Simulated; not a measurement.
Computed with an electronic-structure code, DFT PBE, scalar-relativistic, plane waves, PAW. All cells share a 420 eV cutoff and Γ-centred k meshes spaced about 0.3 Å⁻¹ or finer (0.25 for metals, 2π included). No spin polarisation.

Temperature and zero-point effects are left out.

Two forms of Be2CdS3 were relaxed alike.

A.

```cif
data_structure
_symmetry_space_group_name_H-M 'Cmc2_1'
_symmetry_Int_Tables_number 36
_cell_length_a 11.0390
_cell_length_b 6.3833
_cell_length_c 5.9728
_cell_angle_alpha 90.000
_cell_angle_beta 90.000
_cell_angle_gamma 90.000
_cell_volume 420.88
loop_
_atom_site_label
_atom_site_type_symbol
_atom_site_symmetry_multiplicity
_atom_site_Wyckoff_symbol
_atom_site_fract_x
_atom_site_fract_y
_atom_site_fract_z
_atom_site_occupancy
Be1 Be 8 b 0.32694 0.15857 0.49549 1
Cd1 Cd 4 a 0.50000 0.67837 0.50073 1
S1 S 8 b 0.69255 0.85603 0.63875 1
S2 S 4 a 0.50000 0.28346 0.57578 1
```

B.

```cif
data_structure
_symmetry_space_group_name_H-M 'Imm2'
_symmetry_Int_Tables_number 44
_cell_length_a 3.6158
_cell_length_b 11.0075
_cell_length_c 5.2987
_cell_angle_alpha 90.000
_cell_angle_beta 90.000
_cell_angle_gamma 90.000
_cell_volume 210.89
loop_
_atom_site_label
_atom_site_type_symbol
_atom_site_symmetry_multiplicity
_atom_site_Wyckoff_symbol
_atom_site_fract_x
_atom_site_fract_y
_atom_site_fract_z
_atom_site_occupancy
Be1 Be 4 d 0.50000 0.17215 0.50157 1
Cd1 Cd 2 a 0.00000 0.00000 0.00901 1
S1 S 4 d 0.50000 0.31027 0.78107 1
S2 S 2 b 0.50000 0.00000 0.67571 1
```

Problem. Which is lower in energy, and by how much?

Solution. A is lower, by 21 meV/atom. A has Be and Cd ordered on wurtzite sites, space group Cmc2_1 (No. 36), 17.5 Å³/atom and a gap of 3.08 eV on its mesh; B has Be and Cd ordered on zinc blende sites, space group Imm2 (No. 44), 17.6 Å³/atom and a gap of 2.68 eV. Counting S atoms around Be and Cd (those within 1.25 times the shortest such distance or 1.15 times the sum of covalent radii), A and B both have Be 4, Cd 4. Both come from trial cells of a structure search.

Kohn–Sham gaps at this level usually fall short of measured ones. With atoms moved at random, A and B came back.

Wall time of the runs, where recorded: PBE cell relaxation (2 runs, 6 to 12 atoms), 81 to 95 s each on one thread; PBE phonon run, 5.5 min on 3 threads. They ran on Arm Neoverse V1. Launch command of the longest: `dft run input.yaml --threads 3 --pin off --max-ram 7680MiB --backend cpu --events-out ev --progress --plain --runs-dir out`. Each time covers all that its run computed. The hosts were shared, and the program was a development build.
